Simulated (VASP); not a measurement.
# CdO: relaxation of cell and atoms with LDA

CdO:

```
Cd O
1.0
     2.57679    0.00000    0.00000
     0.00000    2.57679    0.00000
     0.00000    0.00000    2.57679
Cd O
1 1
Direct
  0.00000 0.00000 0.00000
  0.50000 0.50000 0.50000
```

The cell was built by a generator and needn't be a form met in nature.

```yaml
Program: VASP 6.6.1
Task: relaxation of cell and atoms
Functional: LDA
Potentials_or_basis: VASP PAW LDA potentials, release 64 (Cd, O)
Cutoff: 520 eV
k_mesh: 14 × 14 × 14
Occupations: gaussian, width 0.1 eV
Spin: no spin polarisation
Target_pressure: 150 GPa
Further_INCAR_settings: ALGO = Normal; EDIFF = 1e-07; IBRION = 2; EDIFFG = -0.002; NSW = 80; ISIF = 3
Target_pressure: 150 GPa
```

- Relaxed volume: 8.11 Å³/atom
- Relaxed cell: a = 2.532 Å, b = 2.532 Å, c = 2.532 Å, α = 90.00°, β = 90.00°, γ = 90.00°
- Space group after relaxing (to 0.05 Å): Pm-3m (No. 221)
- Energy change on relaxing (the enthalpy is what falls): +359.6 meV/atom
- Ionic steps: 8
- Pressure after relaxing: 150.0 GPa
- Band gap on the k mesh: 0.58 eV, indirect (least direct gap 3.21 eV)

Step by step:
| step | energy change (eV) | largest force (eV/Å) | pressure (GPa) | volume (Å³) |
| --- | --- | --- | --- | --- |
| 1 | 0.0000 | 0.0000 | 112.46 | 17.11 |
| 2 | 7.0357 | 0.0000 | 470.08 | 12.61 |
| 3 | 0.6305 | 0.0000 | 145.43 | 16.32 |
| 4 | 0.6976 | 0.0000 | 148.93 | 16.25 |
| 5 | 0.7181 | 0.0000 | 149.91 | 16.23 |
| 6 | 0.7344 | 0.0000 | 150.75 | 16.21 |
| 7 | 0.6649 | 0.0000 | 147.15 | 16.28 |
| 8 | 0.7191 | 0.0000 | 150.03 | 16.23 |

Final structure:
```
CELL_PARAMETERS angstrom
2.53166 0.00000 0.00000
0.00000 2.53166 0.00000
0.00000 0.00000 2.53166
ATOMIC_POSITIONS crystal
Cd 0.00000 0.00000 0.00000
O 0.50000 0.50000 0.50000
```

Levels at points of the mesh, in eV from the valence-band top:
```
           k point  band 7  band 8  band 9  band 10  band 11  band 12
(0.00, 0.00, 0.00)   -2.64   -2.64   -2.64     0.58    16.74    16.74
(0.50, 0.00, 0.00)   -4.80    0.00    0.00     6.43     9.06    14.63
(0.50, 0.50, 0.00)   -7.09   -5.95   -1.44     5.45    12.02    12.02
(0.50, 0.50, 0.50)   -0.53   -0.53   -0.53     6.07     6.07     6.07
```

Wall time 37 s on 1 thread of Intel(R) Xeon(R) 6975P-C (Granite Rapids) (shared host), peak memory 0.15 GiB.

Caveat: the cell is relaxed towards a set pressure, so the enthalpy falls and the energy may rise. A k mesh can miss the band edges.
